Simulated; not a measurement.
# Rb$_{2}$P$_{3}$ in the program, settings compared

The command:

```bash
dft run input.yaml --threads 1 --pin off --max-ram 2560MiB --backend cpu --events-out ev --progress --plain --runs-dir out
```

The input file (plane waves):

```yaml
crystal:
  lattice:
    - [-4.933559, 0.0, 4.669367]
    - [4.933559, 0.0, 4.669367]
    - [0.0, 7.420623, 4.669367]
  atoms:
    - { symbol: Rb, position: [0.75, 0.25, 0.5] }
    - { symbol: Rb, position: [0.25, 0.75, 0.5] }
    - { symbol: P, position: [0.1246, 0.1246, 0.1424] }
    - { symbol: P, position: [0.267, 0.267, 0.8576] }
    - { symbol: P, position: [0.8754, 0.8754, 0.8576] }
    - { symbol: P, position: [0.733, 0.733, 0.1424] }
    - { symbol: P, position: [0.8565, 0.8565, 0.287] }
    - { symbol: P, position: [0.1435, 0.1435, 0.713] }
    - { symbol: Rb, position: [0.71227, 0.28773, 0.0] }
    - { symbol: Rb, position: [0.28773, 0.71227, 0.0] }
  symmetry: { tolerance: 0.0003 }
kpoints:
  mp_grid: { grid: [3, 3, 3], shift: [0, 0, 0] }
magnetization:
  spin_polarized: false
scf:
  occupations: { method: gaussian, width: 0.0407 }
hamiltonian:
  pseudopotentials: { kind: paw }
  xc: r2scan
basis:
  ecutwfc: 500
output:
  forces: true
  stress: true
  eigenvalues: true
```

Origin of the cell: a known structure type with other elements, at an estimated volume, so it need not be a known compound.

Output of this run (shortened):

```
Pseudopotentials: kind: paw
Pseudopotential: Rb, paw, valence charge 9, recommended cutoff 500 eV (meta_gga), Rb.paw
Pseudopotential: P, paw, valence charge 5, recommended cutoff 500 eV (meta_gga), P.paw
Functional definition: r2SCAN
  exchange = r2scan_x(k0 = k0, k1 = k1, a1 = a1)
  correlation = r2scan_c
Crystal: 10 atoms, lattice volume = 341.892 Å³
Basis set: ecut = 500 eV, 8651 PW (Γ), exchange–correlation on 200×200×256 points (64 copies of the dense FFT grid, shifted against one another)
Bands: 43, of which v1, the nominal top of the filled ones, is band 33 counted from 1 (32 counted from 0)
Symmetry: 8 space group operations
Space group: Fmmm (ITA 69), of the structure as read, at distance tolerance 2.1e-3 Å
[… 7 lines left out …]
Initial density: superposition of atomic densities (neutral atoms: chi_scale 0, normalization atom), corrected by the library's trained network
Functional: x = r2scan, c = r2scan; τ floored in thin density (d = 2e-4 eV/Å³)
SCF iter   1: F=—  HF=-17672.428376 eV  Δρ=3.52e-3  dr2=2.69e-2  dr2_τ=5.55e-2  defer=6
SCF iter   2: F=—  HF=-17672.504967 eV  Δρ=2.00e-3  dr2=7.89e-3  dr2_τ=4.41e-4  defer=36
SCF iter   3: F=—  HF=-17672.506821 eV  Δρ=2.95e-4  dr2=4.36e-4  dr2_τ=2.55e-5  defer=28
SCF iter   4: F=—  HF=-17672.506957 eV  Δρ=8.82e-5  dr2=4.11e-5  dr2_τ=2.59e-6  defer=28
SCF iter   5: F=—  HF=-17672.506878 eV  Δρ=3.30e-5  dr2=6.37e-6  dr2_τ=3.94e-7  defer=28
SCF iter   6: F=—  HF=-17672.506881 eV  Δρ=1.08e-5  dr2=7.87e-7  dr2_τ=2.45e-8  defer=28
SCF iter   7: F=-17672.506881 eV  HF=-17672.506881 eV  Δρ=2.60e-6  dr2=3.02e-8  dr2_τ=1.21e-9
SCF 1 converged in 7 iterations: F = -17672.506881 eV  dr2 = 3.02e-8
SCF converged after 7 iterations
Free energy (F): -17672.506881 eV
Harris-Foulkes:  -17672.506881 eV  (|F-HF|=4.86e-8)
Internal energy: -17672.506881 eV  (E = F + TS)
E sigma→0 (E₀):  -17672.506881 eV
Fermi energy:    5.046446 eV
--- Per-component energies (eV) ---
  E_band       = -422.934685
  E_kinetic    = 1195.648561
  E_local      = -3042.564854  (includes V_loc(G=0)·N_el)
  E_nonlocal   = 887.424654
  E_hartree    = 839.507925
  E_xc         = -850.677658
  E_vxc        = -997.606210  (∫ρ·V_xc dr)
  E_paw        = -13993.647197  (= ΣΔE_a)
  E_vpaw       = -196.698162  (= ΣTr[D̂ρ^β])
  E_aug_tail   = 0.000002  (compensation charges beyond the density's cutoff)
  E_vtau       = 51.844612  (kinetic-family band-sum trace: ∫τ·v_τ [+ j·A + Jᵃ·Aᵃ] dr)
  E_ewald      = -2707.065552
  E_core_change = -1.132763  (= ΣΔE_core)
  E_smearing   = -0.000000  (= −TS)
  Σ components = -17672.506881   (vs F -17672.506881, Δ=0.00e0)
--- Forces (eV/Å), atoms counted from 1 ---
  atom   1  Rb    -0.000000     0.000000     0.000000
  atom   2  Rb     0.000000    -0.000000     0.000000
[… 3 lines left out …]
  atom   6  P     -0.000000     0.358127    -0.573044
  atom   7  P      0.000000     0.647005     0.000000
  atom   8  P     -0.000000    -0.647005     0.000000
  atom   9  Rb    -0.165439    -0.000000     0.000000
  atom  10  Rb     0.165439     0.000000     0.000000
  max |Σ_I F_I| component: 1.11e-16 eV/Å
--- Stress (GPa, compression-positive) ---
       -1.453664       0.000000       0.000000
        0.000000       1.209485      -0.000000
        0.000000      -0.000000       0.684199
  P = ⅓ Tr σ = 0.1467 GPa (1.467 kbar)
```

The same input was run again with these changes:

1. `hamiltonian.pseudopotentials` { kind: paw } → { kind: nc, accuracy: standard }; `scf.initial_density.chi_scale` default → 0.0
2. `basis.ecutwfc` 500 → "550 eV"
3. `accuracy` default → high
4. `scf.convergence.dr2_threshold` default → 1.0e-11; `scf.lower_state_search` default → "off"

```tsv
run	end	SCF iterations	P (GPa)	max force component (eV/Å)	moment (μB)	ΔE(σ→0) (meV/atom)
base	converged	7	0.15	0.647	–	0
1	converged	9	0.36	0.784	–	–
2	converged	7	0.15	0.647	–	-0.41
3	converged	9	0.15	0.647	–	0.00
4	converged	10	0.15	0.647	–	0.00
```

Energies are compared only where functional, datasets, charge and starting cell are the same.

Run 1: the cutoff lies below the datasets' advice; the norm-conserving files were made for PBE, not for this functional.

The base run took 29 s on 1 thread of Intel(R) Xeon(R) Platinum 8259CL CPU @ 2.50GHz (Skylake/Cascade Lake), with other jobs on the host, peak memory 1.3 GiB, from the program's own first density.
